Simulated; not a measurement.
**Energy ranking of BC₇ structures**

Theory: DFT PBE, scalar-relativistic, plane waves, PAW. Settings: cutoff 420 eV, Γ-centred meshes spaced at most about 0.3 Å⁻¹, and about 0.25 Å⁻¹ or finer for metals (2π included), Gaussian smearing. No spin polarisation.

Formation energies are uncorrected and refer to the elements' standard structures at the same level.

All energies are static (0 K, no zero-point motion). The comparison covers the computed candidates alone. For metals, differences of a few meV/atom aren't resolved. No dispersion correction is applied, so the spacing and binding between layers, chains or molecules are poorly described (P6/mmm, P-6m2, P6_3/mmc, R3m), and this can change margins and order among such cells. In P-6m2, R3m, P-4m2, P-43m, Fm-3m an odd number of electrons in the primitive cell allows no gap without spin; a larger cell or a magnetic state could open one. The reference form of C is held partly by dispersion forces, which this level lacks.

Invented guesses were relaxed alike, and ends that match in structure were merged. ΔE counts from the first row. Coordination counts C atoms around B (those within 1.25 times the shortest such distance or 1.15 times the sum of covalent radii, 1.27 where that leaves under three; the shortest distance is added where it exceeds 1.18 times the sum of covalent radii). The ends were matched against large subsets of the Crystallography Open Database and the Materials Project, so a missing match doesn't prove that a structure is unreported.

```csv
#,reached from,type and space group,atoms,Å³/atom,coordination,ΔE (meV/atom),gap on mesh (eV),in databases
1,a cell proposed by chemical analogy,P6/mmm (No. 191),16,11.9,B 3,0,0.00,no match
2,a cell proposed by chemical analogy,P-6m2 (No. 187),8,10.5,B 3,31,0.00,no match
3,a cell proposed by chemical analogy,P6_3/mmc (No. 194),16,11.7,B 3,31,0.00,no match
4,a cell proposed by chemical analogy,R3m (No. 160),8,11.9,B 3,31,0.00,no match
5,a cell proposed by chemical analogy,P-4m2 (No. 115),8,5.9,B 4,66,0.00,matches a Materials Project cell
6,a cell proposed by chemical analogy,P-43m (No. 215),8,5.9,B 4,138,0.00,matches a Materials Project cell
7,CuPt7 type (Fm-3m),Fm-3m (No. 225),8,7.0,B 12 from 2.2 Å,4062,0.00,no match
```

The lowest: Space group P6/mmm (No. 191), hexagonal, a = 5.046 Å, c = 8.631 Å. B has 3 C at 1.52 Å; C on a site of symmetry mm2 is surrounded by 3 C at 1.46 Å; C on a site of symmetry -6m2 is surrounded by 3 C at 1.46 Å; C on a second site of symmetry mm2 is surrounded by 2 C at 1.39 Å and 1 B at 1.52 Å. Its energy over the elements is +0.13 eV/atom. A positive value: parting into the elements would lower its energy. An observed structure of this formula, if there is one, may be missing.

```cif
data_structure
_symmetry_space_group_name_H-M 'P6/mmm'
_symmetry_Int_Tables_number 191
_cell_length_a 5.0465
_cell_length_b 5.0465
_cell_length_c 8.6307
_cell_angle_alpha 90.000
_cell_angle_beta 90.000
_cell_angle_gamma 120.000
_cell_volume 190.35
loop_
_atom_site_label
_atom_site_type_symbol
_atom_site_symmetry_multiplicity
_atom_site_Wyckoff_symbol
_atom_site_fract_x
_atom_site_fract_y
_atom_site_fract_z
_atom_site_occupancy
B1 B 2 c 0.33333 0.66667 0.00000 1
C1 C 6 m 0.83335 0.16665 0.50000 1
C2 C 2 d 0.33333 0.66667 0.50000 1
C3 C 6 l 0.84045 0.68089 0.00000 1
```

The second: Space group P-6m2 (No. 187), hexagonal, a = 5.041 Å, c = 3.814 Å. Around B lie 3 C at 1.50 Å; around C on a site of symmetry mm2 lie 3 C at 1.42–1.47 Å; C on a second site of symmetry mm2 is surrounded by 2 C at 1.42 Å and 1 B at 1.50 Å; C on a site of symmetry -6m2 is surrounded by 3 C at 1.47 Å. Counting C atoms around B, the first and the second both have B 3. The first and the second both hold C–C nets. Cells relaxed within their symmetry can be saddle points. Some candidate types were left out of the draw beforehand, so a known form may be missing.
